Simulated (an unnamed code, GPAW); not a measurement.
# Geometry or basis: what sets the conductance of a Sn chain with a Ti atom bridging one bond

How well does a Sn chain with a Ti atom bridging one bond conduct once its atoms have relaxed, and how much do cheaper levels lose?

Main program and level: GPAW 26.7.0 and the unnamed code; unnamed-code plane waves; relaxation of the junction with the lead ends held; PAW set soft_1, in the first sound run; inputs show where later runs differ.

### 1. The structure

The cell holds 13 atoms: 12 Sn and 1 Ti. Its edges and angles: a = 9.000 Å, b = 9.000 Å, c = 33.200 Å, α = 90.0°, β = 90.0°, γ = 90.0°. Regions: left lead, 6 atoms (6 Sn); channel, 1 atom (1 Ti); right lead, 6 atoms (6 Sn). Vacuum lies along a and b. The structure is stacked along c, and the current runs across the ab planes.

### 2. Relaxation

Transmission follows bond lengths closely, so the atoms between the held lead ends are relaxed first, from a slightly shaken start that lets symmetry break.

Input file input.yaml:

```yaml
crystal:
  lattice:
    - [9.0, 0.0, 0.0]
    - [0.0, 9.0, 0.0]
    - [0.0, 0.0, 33.2]
  atoms:
    - { symbol: Sn, position: [0.5, 0.5, 0.0414156627] }
    - { symbol: Sn, position: [0.5, 0.5, 0.124246988] }
    - { symbol: Sn, position: [0.5, 0.5, 0.2070783133] }
    - { symbol: Sn, position: [0.5, 0.5, 0.2899096386] }
    - { symbol: Sn, position: [0.5060891885, 0.4897388936, 0.3736066843] }
    - { symbol: Sn, position: [0.5002321241, 0.5043941667, 0.4559207493] }
    - { symbol: Ti, position: [0.7286056371, 0.5001058125, 0.4995335276] }
    - { symbol: Sn, position: [0.5019349497, 0.5014403562, 0.5441052656] }
    - { symbol: Sn, position: [0.4991756539, 0.5023981356, 0.6278954663] }
    - { symbol: Sn, position: [0.5, 0.5, 0.7100903614] }
    - { symbol: Sn, position: [0.5, 0.5, 0.7929216867] }
    - { symbol: Sn, position: [0.5, 0.5, 0.875753012] }
    - { symbol: Sn, position: [0.5, 0.5, 0.9585843373] }
kpoints:
  mp_grid: { grid: [1, 1, 3] }
hamiltonian:
  xc: pbe
  pseudopotentials: { kind: paw, paw: { folder: soft_1 } }
scf:
  occupations: { method: fermi_dirac, width: 0.1 }
relax:
  f_tol: 0.03
  max_steps: 80
  constraints: [{ sites: [0, 1, 2, 3, 9, 10, 11, 12] }]
```

Started as:

```console
$ dft run input.yaml --threads 4 --pin off --max-ram 8192MiB --backend cpu --events-out ev --progress --plain --runs-dir out
```

Numbers of over 12 decimals in the logs are rounded to 6 here.

The log of the run:

```text
Engine: dft, x86_64-unknown-linux-gnu
Pseudopotentials: kind: paw
Pseudopotential: Sn, paw, valence charge 14, recommended cutoff 420 eV (normal), soft_1/Sn.paw
Pseudopotential: Ti, paw, valence charge 12, recommended cutoff 420 eV (normal), soft_1/Ti.paw
Functional definition: PBE
  parameter kappa = 0.804
  parameter beta = 0.066725
  exchange = pbe_x(kappa = kappa, mu = beta*pi^2/3)
  correlation = pbe_c(beta = beta)
Crystal: 13 atoms, lattice volume = 2689.200 Å³
Basis set: ecut = 420 eV, 52467 PW (Γ), exchange–correlation on 128×128×450 points (8 copies of the dense FFT grid, shifted against one another)
Bands: 108, of which v1, the nominal top of the filled ones, is band 90 counted from 1 (89 counted from 0)
Symmetry: 1 space group operations
Space group: P1 (ITA 1), of the structure as read, at distance tolerance 1.4e-4 Å
k-points: 2 of 3 (time reversal used)
Non-local potential: Sn, projectors of the file, l = 0: 2, l = 1: 2, l = 2: 2, l = 3: 1
Non-local potential: Ti, projectors of the file, l = 0: 3, l = 1: 2, l = 2: 3, l = 3: 1
PAW form: soft (Blöchl's): semilocal exchange-correlation on the pseudo side does not see the compensation charge
PAW one-centre angular grid: Sn, 590 points (default); XC on 64 Gauss nodes
PAW one-centre angular grid: Ti, 590 points (default); XC on 64 Gauss nodes
Initial density: superposition of atomic densities (neutral atoms: chi_scale 0, normalization atom)
Initial wavefunctions: pseudopotential atomic-orbital guess
Functional: x = pbe(κ = 0.804, μ = 0.219515), c = pbe(β = 0.066725)
SCF iter   1: F=—  HF=-74775.288143 eV  |F-HF|=—  |Δ(HF+E_count)|=         —  Δρ=2.38e-2  dr2=5.58e1  ethr=3.10e-3  ⟨swp⟩=6.0  Hψ=817  notcnv=0
preconditioner: auto → LDOS  [metal: Δε(μ)=0.072 eV  Ē_g=4.926 eV  σ=0.100 eV  W_gap=0.18  n_scr=262 (ndim 8)  ℏωp=5.2 eV  f_vac=0.681  D(μ)=20.91/eV (n_scr^D=84)  β→1.0]
SCF iter   2: F=—  HF=-74773.325831 eV  |F-HF|=—  |Δ(HF+E_count)|=    1.96e0  Δρ=1.56e-2  dr2=2.31e1  ethr=3.10e-3  ⟨swp⟩=4.0  Hψ=543  notcnv=0
SCF iter   3: F=—  HF=-74772.565509 eV  |F-HF|=—  |Δ(HF+E_count)|=   7.60e-1  Δρ=5.06e-3  dr2=1.70e0  ethr=3.10e-3  ⟨swp⟩=3.0  Hψ=449  notcnv=0
SCF iter   4: F=—  HF=-74772.471142 eV  |F-HF|=—  |Δ(HF+E_count)|=   9.44e-2  Δρ=1.30e-3  dr2=6.85e-2  ethr=9.47e-4  ⟨swp⟩=2.0  Hψ=309  notcnv=0
SCF iter   5: F=—  HF=-74772.487451 eV  |F-HF|=—  |Δ(HF+E_count)|=   1.63e-2  Δρ=7.97e-4  dr2=3.93e-2  ethr=3.80e-5  ⟨swp⟩=2.0  Hψ=422  notcnv=0
SCF iter   6: F=—  HF=-74772.487073 eV  |F-HF|=—  |Δ(HF+E_count)|=   3.79e-4  Δρ=3.51e-4  dr2=6.38e-3  ethr=2.19e-5  ⟨swp⟩=2.0  Hψ=218  notcnv=0
SCF iter   7: F=—  HF=-74772.487096 eV  |F-HF|=—  |Δ(HF+E_count)|=   2.34e-5  Δρ=1.07e-4  dr2=2.86e-4  ethr=3.55e-6  ⟨swp⟩=2.0  Hψ=382  notcnv=0
SCF iter   8: F=—  HF=-74772.487102 eV  |F-HF|=—  |Δ(HF+E_count)|=   6.10e-6  Δρ=3.56e-5  dr2=5.68e-5  ethr=1.59e-7  ⟨swp⟩=2.0  Hψ=408  notcnv=0
SCF iter   9: F=-74772.487107 eV  HF=-74772.487111 eV  |F-HF|=3.40e-6  |Δ(HF+E_count)|=   8.67e-6  Δρ=1.16e-5  dr2=6.31e-6  ethr=1.25e-8  ⟨swp⟩=4.5  Hψ=652  notcnv=0
SCF 1 converged in 9 iterations: F = -74772.487107 eV  dr2 = 6.31e-6
  greatest PAW one-centre occupation: 0.999 electrons in one spin orbital (limit 2), on the Ti atom at site 6 (counted from 0), in its partial waves of l = 0
relax step   1: F+E_penalty+E_count = -74772.48710749 eV  Δ(F+E_penalty+E_count) = +0.000e0 eV  max|allowed force component| = 1.315e0 eV/Å  Δτ_max = 0.0000 Å  (9 SCF iters, dr2 threshold 2.25e-5 eV, accepted)
Initial density: handed on by an earlier stage of this run
Initial wavefunctions: those handed on with the density
iter 1 solved again at ethr=2.05e-3 eV; its pass at ethr=3.10e-3 eV (dr2=3.69e0 eV) is discarded
SCF iter   1: F=—  HF=-74772.689301 eV  |F-HF|=—  |Δ(HF+E_count)|=         —  Δρ=5.90e-3  dr2=3.53e0  ethr=2.05e-3  ⟨swp⟩=1.0  Hψ=724  notcnv=0
preconditioner: auto → LDOS  [metal: Δε(μ)=0.083 eV  Ē_g=4.661 eV  σ=0.100 eV  W_gap=0.20  n_scr=262 (ndim 8)  ℏωp=5.2 eV  f_vac=0.700  D(μ)=15.99/eV (n_scr^D=58)  β→1.0]
SCF iter   2: F=—  HF=-74772.590690 eV  |F-HF|=—  |Δ(HF+E_count)|=   9.86e-2  Δρ=1.94e-3  dr2=2.54e-1  ethr=1.96e-3  ⟨swp⟩=2.0  Hψ=232  notcnv=0
SCF iter   3: F=—  HF=-74772.600464 eV  |F-HF|=—  |Δ(HF+E_count)|=   9.77e-3  Δρ=1.01e-3  dr2=8.04e-2  ethr=1.41e-4  ⟨swp⟩=3.0  Hψ=278  notcnv=0
SCF iter   4: F=—  HF=-74772.598456 eV  |F-HF|=—  |Δ(HF+E_count)|=   2.01e-3  Δρ=3.52e-4  dr2=9.42e-3  ethr=4.47e-5  ⟨swp⟩=1.0  Hψ=216  notcnv=0
SCF iter   5: F=—  HF=-74772.598240 eV  |F-HF|=—  |Δ(HF+E_count)|=   2.16e-4  Δρ=8.01e-5  dr2=1.56e-4  ethr=5.23e-6  ⟨swp⟩=1.0  Hψ=216  notcnv=0
SCF iter   6: F=-74772.598256 eV  HF=-74772.598260 eV  |F-HF|=4.66e-6  |Δ(HF+E_count)|=   2.01e-5  Δρ=1.74e-5  dr2=2.05e-5  ethr=5.56e-8  ⟨swp⟩=4.0  Hψ=754  notcnv=0
SCF 2 converged in 6 iterations: F = -74772.598256 eV  dr2 = 2.05e-5
relax step   2: F+E_penalty+E_count = -74772.59825564 eV  Δ(F+E_penalty+E_count) = -1.111e-1 eV  max|allowed force component| = 4.928e-1 eV/Å  Δτ_max = 0.1803 Å  (6 SCF iters, dr2 threshold 1.00e-4 eV, accepted)
iter 1 solved again at ethr=2.42e-4 eV; its pass at ethr=3.10e-3 eV (dr2=4.35e-1 eV) is discarded
SCF iter   1: F=—  HF=-74772.718004 eV  |F-HF|=—  |Δ(HF+E_count)|=         —  Δρ=1.98e-3  dr2=3.80e-1  ethr=2.42e-4  ⟨swp⟩=1.0  Hψ=653  notcnv=0
preconditioner: auto → LDOS  [metal: Δε(μ)=0.050 eV  Ē_g=4.700 eV  σ=0.100 eV  W_gap=0.12  n_scr=262 (ndim 8)  ℏωp=5.2 eV  f_vac=0.701  D(μ)=16.74/eV (n_scr^D=66)  β→1.0]
SCF iter   2: F=—  HF=-74772.705576 eV  |F-HF|=—  |Δ(HF+E_count)|=   1.24e-2  Δρ=7.85e-4  dr2=2.66e-2  ethr=2.11e-4  ⟨swp⟩=2.0  Hψ=241  notcnv=0
SCF iter   3: F=—  HF=-74772.705405 eV  |F-HF|=—  |Δ(HF+E_count)|=   1.71e-4  Δρ=5.20e-4  dr2=6.94e-3  ethr=1.48e-5  ⟨swp⟩=2.0  Hψ=399  notcnv=0
SCF iter   4: F=—  HF=-74772.704084 eV  |F-HF|=—  |Δ(HF+E_count)|=   1.32e-3  Δρ=1.36e-4  dr2=8.33e-4  ethr=3.86e-6  ⟨swp⟩=3.0  Hψ=378  notcnv=0
SCF iter   5: F=—  HF=-74772.704015 eV  |F-HF|=—  |Δ(HF+E_count)|=   6.88e-5  Δρ=7.91e-5  dr2=2.90e-4  ethr=4.63e-7  ⟨swp⟩=2.0  Hψ=367  notcnv=0
SCF iter   6: F=—  HF=-74772.704012 eV  |F-HF|=—  |Δ(HF+E_count)|=   3.61e-6  Δρ=2.54e-5  dr2=4.09e-5  ethr=1.61e-7  ⟨swp⟩=1.0  Hψ=216  notcnv=0
SCF iter   7: F=-74772.704013 eV  HF=-74772.704013 eV  |F-HF|=1.50e-7  |Δ(HF+E_count)|=   1.14e-6  Δρ=6.02e-6  dr2=8.71e-7  ethr=8.43e-9  ⟨swp⟩=5.0  Hψ=679  notcnv=0
SCF 3 converged in 7 iterations: F = -74772.704013 eV  dr2 = 8.71e-7
relax step   3: F+E_penalty+E_count = -74772.70401276 eV  Δ(F+E_penalty+E_count) = -1.058e-1 eV  max|allowed force component| = 2.320e-1 eV/Å  Δτ_max = 0.1964 Å  (7 SCF iters, dr2 threshold 1.52e-5 eV, accepted)
[... from here on, the SCF cycles and remarks between the steps are left out ...]
relax step   4: F+E_penalty+E_count = -74772.79910894 eV  Δ(F+E_penalty+E_count) = -9.510e-2 eV  max|allowed force component| = 1.901e-1 eV/Å  Δτ_max = 0.1962 Å  (7 SCF iters, dr2 threshold 7.56e-6 eV, accepted)
relax step   5: F+E_penalty+E_count = -74772.88884710 eV  Δ(F+E_penalty+E_count) = -8.974e-2 eV  max|allowed force component| = 2.157e-1 eV/Å  Δτ_max = 0.1951 Å  (6 SCF iters, dr2 threshold 8.01e-6 eV, accepted)
relax step   6: F+E_penalty+E_count = -74772.94512719 eV  Δ(F+E_penalty+E_count) = -5.628e-2 eV  max|allowed force component| = 2.006e-1 eV/Å  Δτ_max = 0.1950 Å  (6 SCF iters, dr2 threshold 3.12e-5 eV, accepted)
relax step   7: F+E_penalty+E_count = -74772.98609133 eV  Δ(F+E_penalty+E_count) = -4.096e-2 eV  max|allowed force component| = 1.245e-1 eV/Å  Δτ_max = 0.2000 Å  (6 SCF iters, dr2 threshold 3.48e-5 eV, accepted)
relax step   8: F+E_penalty+E_count = -74773.01319422 eV  Δ(F+E_penalty+E_count) = -2.710e-2 eV  max|allowed force component| = 4.308e-2 eV/Å  Δτ_max = 0.1912 Å  (7 SCF iters, dr2 threshold 5.96e-6 eV, accepted)
relax step   9: F+E_penalty+E_count = -74773.02967397 eV  Δ(F+E_penalty+E_count) = -1.648e-2 eV  max|allowed force component| = 5.538e-2 eV/Å  Δτ_max = 0.1953 Å  (8 SCF iters, accepted)
relax step  10: F+E_penalty+E_count = -74773.04319184 eV  Δ(F+E_penalty+E_count) = -1.352e-2 eV  max|allowed force component| = 6.591e-2 eV/Å  Δτ_max = 0.1984 Å  (8 SCF iters, accepted)
relax step  11: F+E_penalty+E_count = -74773.05503625 eV  Δ(F+E_penalty+E_count) = -1.184e-2 eV  max|allowed force component| = 3.691e-2 eV/Å  Δτ_max = 0.1943 Å  (7 SCF iters, dr2 threshold 4.34e-6 eV, accepted)
relax step  12: F+E_penalty+E_count = -74773.06603552 eV  Δ(F+E_penalty+E_count) = -1.100e-2 eV  max|allowed force component| = 4.761e-2 eV/Å  Δτ_max = 0.1921 Å  (9 SCF iters, accepted)
relax step  13: F+E_penalty+E_count = -74773.07570467 eV  Δ(F+E_penalty+E_count) = -9.669e-3 eV  max|allowed force component| = 3.633e-2 eV/Å  Δτ_max = 0.1947 Å  (9 SCF iters, accepted)
relax step  14: F+E_penalty+E_count = -74773.08329498 eV  Δ(F+E_penalty+E_count) = -7.590e-3 eV  max|allowed force component| = 1.717e-2 eV/Å  Δτ_max = 0.1948 Å  (9 SCF iters, accepted)
relax step  15: F+E_penalty+E_count = -74773.08746837 eV  Δ(F+E_penalty+E_count) = -4.173e-3 eV  max|allowed force component| = 1.421e-2 eV/Å  Δτ_max = 0.1949 Å  (9 SCF iters, accepted)
iter 1 solved again at ethr=2.00e-3 eV; its pass at ethr=3.10e-3 eV (dr2=3.61e0 eV) is discarded
SCF iter   1: F=—  HF=-74773.164370 eV  |F-HF|=—  |Δ(HF+E_count)|=         —  Δρ=6.09e-3  dr2=3.94e0  ethr=2.00e-3  ⟨swp⟩=1.0  Hψ=684  notcnv=0
preconditioner: auto → LDOS  [metal: Δε(μ)=0.004 eV  Ē_g=4.614 eV  σ=0.100 eV  W_gap=0.01  n_scr=262 (ndim 8)  ℏωp=5.2 eV  f_vac=0.695  D(μ)=18.85/eV (n_scr^D=66)  β→1.0]
SCF iter   2: F=—  HF=-74773.096738 eV  |F-HF|=—  |Δ(HF+E_count)|=   6.76e-2  Δρ=1.56e-3  dr2=1.32e-1  ethr=2.00e-3  ⟨swp⟩=2.0  Hψ=224  notcnv=0
SCF iter   3: F=—  HF=-74773.095055 eV  |F-HF|=—  |Δ(HF+E_count)|=   1.68e-3  Δρ=1.32e-3  dr2=7.64e-2  ethr=7.34e-5  ⟨swp⟩=2.0  Hψ=429  notcnv=0
SCF iter   4: F=—  HF=-74773.088333 eV  |F-HF|=—  |Δ(HF+E_count)|=   6.72e-3  Δρ=1.56e-4  dr2=1.01e-3  ethr=4.25e-5  ⟨swp⟩=2.0  Hψ=301  notcnv=0
SCF iter   5: F=—  HF=-74773.088491 eV  |F-HF|=—  |Δ(HF+E_count)|=   1.57e-4  Δρ=6.62e-5  dr2=2.90e-4  ethr=5.63e-7  ⟨swp⟩=2.0  Hψ=408  notcnv=0
SCF iter   6: F=—  HF=-74773.088484 eV  |F-HF|=—  |Δ(HF+E_count)|=   6.28e-6  Δρ=1.67e-5  dr2=1.15e-5  ethr=1.61e-7  ⟨swp⟩=2.0  Hψ=372  notcnv=0
SCF iter   7: F=—  HF=-74773.088555 eV  |F-HF|=—  |Δ(HF+E_count)|=   7.06e-5  Δρ=6.18e-6  dr2=2.78e-6  ethr=6.41e-9  ⟨swp⟩=2.5  Hψ=415  notcnv=0
SCF iter   8: F=—  HF=-74773.088555 eV  |F-HF|=—  |Δ(HF+E_count)|=   3.62e-7  Δρ=2.40e-6  dr2=2.41e-7  ethr=1.54e-9  ⟨swp⟩=2.0  Hψ=231  notcnv=0
SCF iter   9: F=-74773.088555 eV  HF=-74773.088555 eV  |F-HF|=3.58e-9  |Δ(HF+E_count)|=   3.55e-8  Δρ=8.22e-7  dr2=1.57e-8  ethr=5.56e-11  ⟨swp⟩=5.0  Hψ=693  notcnv=0
SCF 16 converged in 9 iterations: F = -74773.088555 eV  dr2 = 1.57e-8
relax step  16: F+E_penalty+E_count = -74773.08855532 eV  Δ(F+E_penalty+E_count) = -1.087e-3 eV  max|allowed force component| = 2.232e-2 eV/Å  Δτ_max = 0.1787 Å  (9 SCF iters, accepted)
SCF converged after 9 iterations
Free energy (F): -74773.088555 eV
Harris-Foulkes:  -74773.088555 eV  (|F-HF|=3.58e-9)
Internal energy: -74772.523774 eV  (E = F + TS)
E sigma→0 (E₀):  -74772.806165 eV
Entropy (-TS):   -0.564781 eV (-43.445 meV/atom)
Fermi energy:    -2.333406 eV
--- Per-component energies (eV) ---
  E_band       = -3466.065316
  E_kinetic    = 2269.980649
  E_local      = -38675.420531  (includes V_loc(G=0)·N_el)
  E_nonlocal   = 1801.971742
  E_hartree    = 18127.835684
  E_xc         = -1601.701768
  E_vxc        = -1072.742980  (∫ρ·V_xc dr)
  E_paw        = -53467.475174  (= ΣΔE_a)
  E_vpaw       = -4045.529796  (= ΣTr[D̂ρ^β])
  E_aug_tail   = 0.003442  (compensation charges beyond the density's cutoff)
  E_ewald      = -3227.717818
  E_smearing   = -0.564781  (= −TS)
  E_closure    = 0.000000  (closes the sum)
  Σ components = -74773.088555   (vs F -74773.088555, Δ=0.00e0)
--- Forces (eV/Å), atoms counted from 1 ---
  atom   1  Sn    -0.01578775     0.00189664     0.01655824
  atom   2  Sn     0.02126120    -0.00258223     0.18285947
  atom   3  Sn     0.13934872    -0.00785525     0.05181931
  atom   4  Sn    -0.13424219     0.01091612     0.26625496
  atom   5  Sn    -0.01275812     0.00017911     0.01264591
  atom   6  Sn     0.01643421    -0.00585830    -0.01371355
  atom   7  Ti    -0.02232202     0.00663416    -0.00285911
  atom   8  Sn     0.01070554    -0.00451553     0.00101122
  atom   9  Sn    -0.00861197    -0.00128903    -0.01027964
  atom  10  Sn    -0.14148860     0.00932063    -0.25735474
  atom  11  Sn     0.14233329    -0.00708757    -0.04200048
  atom  12  Sn     0.02220615    -0.00093865    -0.18535270
  atom  13  Sn    -0.01715139     0.00115836    -0.01959696
  max |Σ_I F_I| component: 7.29e-5 eV/Å
--- Relaxed structure (16 steps of the walk, 16 accepted, 0 SCFs on fresh bases) ---
  F+E_penalty+E_count = -74773.08855532 eV   max|allowed force component| = 2.232e-2 eV/Å
  atoms:
    - { symbol: Sn, position: [0.5, 0.5, 0.0414156627] }
    - { symbol: Sn, position: [0.5, 0.5, 0.124247] }
    - { symbol: Sn, position: [0.5, 0.5, 0.2070783133] }
    - { symbol: Sn, position: [0.5, 0.5, 0.2899096386] }
    - { symbol: Sn, position: [0.703303, 0.487512, 0.356914] }
    - { symbol: Sn, position: [0.618278, 0.498117, 0.437210] }
    - { symbol: Ti, position: [0.792346, 0.461338, 0.500221] }
    - { symbol: Sn, position: [0.623742, 0.497763, 0.564296] }
    - { symbol: Sn, position: [0.708891, 0.489559, 0.644528] }
    - { symbol: Sn, position: [0.5, 0.5, 0.7100903614] }
    - { symbol: Sn, position: [0.5, 0.5, 0.7929216867] }
    - { symbol: Sn, position: [0.5, 0.5, 0.875753012] }
    - { symbol: Sn, position: [0.5, 0.5, 0.958584] }
```

Run time: 2.8 min. Hardware: 4 threads of Intel Xeon 6975P-C (Granite Rapids), shared host; peak memory 2.9 GiB.

Step by step:

```
step  energy less that of the first step (eV)  largest force component (eV/Å)
   1                                   0.0000                          1.3151
   2                                  -0.1111                          0.4928
   3                                  -0.2169                          0.2320
   4                                  -0.3120                          0.1901
   5                                  -0.4017                          0.2157
   6                                  -0.4580                          0.2006
   7                                  -0.4990                          0.1245
   8                                  -0.5261                          0.0431
   9                                  -0.5426                          0.0554
  10                                  -0.5561                          0.0659
  11                                  -0.5679                          0.0369
  12                                  -0.5789                          0.0476
  13                                  -0.5886                          0.0363
  14                                  -0.5962                          0.0172
  15                                  -0.6004                          0.0142
  16                                  -0.6014                          0.0223
```

The atoms that moved most (Å):

```
atom     dx      dy      dz  length
 Sn9  1.887  -0.116   0.552   1.970
 Sn5  1.775  -0.020  -0.554   1.860
 Sn8  1.096  -0.033   0.670   1.285
 Sn6  1.062  -0.056  -0.621   1.232
 Ti7  0.574  -0.349   0.023   0.672
```

This step gave:

```yaml
free_energy: -74773.0886 eV
smearing_term_ts: 0.5648 eV
symmetry_operations: 1
```

The relaxation lowered the energy of the cell by 0.601 eV.

(Continued in part 2 of 4.)

[Logs are printed without paths, hosts, clocks, repeated set-up lines and the standing remarks that a program may print on its own settings, such as how far it seeks lower states.]

[Hosts, paths, dates, database ids (printed as entryN), source tags and the programs' standing remarks are cut or masked in the printed files.]
